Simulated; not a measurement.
**LuP (zincblende): equation of state and elastic constants**

One table from this session's results is given with a row withheld; the runs are named, their logs left out.

Method: DFT PBE, scalar-relativistic, plane waves, PAW.

1 further run of the same task is left out (it didn't finish).

## The starting structure

The structure is cubic, space group F-43m (No. 216). Conventional cell: a = 6.161 Å, b = 6.161 Å, c = 6.161 Å, α = 90.00°, β = 90.00°, γ = 90.00°. Lu (site symmetry -43m) has 4 P at 2.67 Å as nearest neighbours. P (site symmetry -43m) has 4 Lu at 2.67 Å as nearest neighbours.

Structure file:

```
CELL_PARAMETERS angstrom
0.00000 3.08040 3.08040
3.08040 0.00000 3.08040
3.08040 3.08040 0.00000
ATOMIC_POSITIONS crystal
Lu 0.00000 0.00000 0.00000
P 0.25000 0.25000 0.25000
```

An earlier run at PBE left this cell at 29.229 Å³/atom and -0.01 GPa (10×10×10 mesh).

Volume factors to run: 0.980, 1.020, 0.960, 1.040, 1.070, 1.100, 0.945.

The first run:

input.yaml

```yaml
crystal:
  lattice:
    - [0.0, 3.0597235949, 3.0597235949]
    - [3.0597235949, 0.0, 3.0597235949]
    - [3.0597235949, 3.0597235949, 0.0]
  atoms:
    - { symbol: Lu, position: [0.0, 0.0, 0.0] }
    - { symbol: P, position: [0.25, 0.25, 0.25] }
basis:
  ecutwfc: 420
  ecutrho_ratio: 4
kpoints:
  mp_grid: { grid: [10, 10, 10] }
hamiltonian:
  xc: pbe
scf:
  occupations: { method: gaussian, width: 0.05 }
output:
  forces: true
  stress: true
  eigenvalues: true
```

Run with:

```bash
$ dft run input.yaml --threads 2 --pin off --max-ram 2662MiB --backend cpu --events-out ev --progress --plain --runs-dir out
```

Steps of the session up to this table: Scaling the volume by 0.980; Scaling the volume by 1.020; Scaling the volume by 0.960; Volume × 1.040; Scaling the volume by 1.070; At 1.100 of the relaxed volume; At 0.945 of the relaxed volume.

One of the session's tables, all rows but one given; the rest of the session is left out.

It belongs to the step «Energy and pressure against volume». 

```
volume (Å³/atom)  energy (meV/atom)  pressure (GPa)  gap (eV)
          27.622              17.72            3.70      1.61
          28.060               9.14            2.59      1.63
          28.645               2.20            1.23      1.66
          29.229               0.00           -0.01      1.69
          29.814               2.10           -1.13      1.72
          30.399               8.13           -2.15      1.75
          31.276                  ?               ?         ?
          32.152              46.31           -4.70      1.81
```

Estimate the missing values for volume (Å³/atom) = 31.276.

Worked estimate for «energy (meV/atom)». A straight line through the neighbours (30.399, 8.13) and (32.152, 46.31) gives 8.13 + (46.31 − 8.13) × (31.276 − 30.399) / (32.152 − 30.399) = 27.23; a parabola fitted to 3 rows on both sides gives 23.46.

The run gave: energy (meV/atom): 23.74; pressure (GPa): -3.52; gap (eV): 1.78. In «energy (meV/atom)» the line misses by +3.49 and the parabola by -0.28.

Wall times with 2 atoms in the input, where recorded: PBE single point (8 runs), 3.2 to 25 s each; PBE elastic-constant run, 97 s. They ran on 2 threads of Arm Neoverse V1. Each time covers all that its run computed. The hosts were shared with other jobs. The program was a development build.
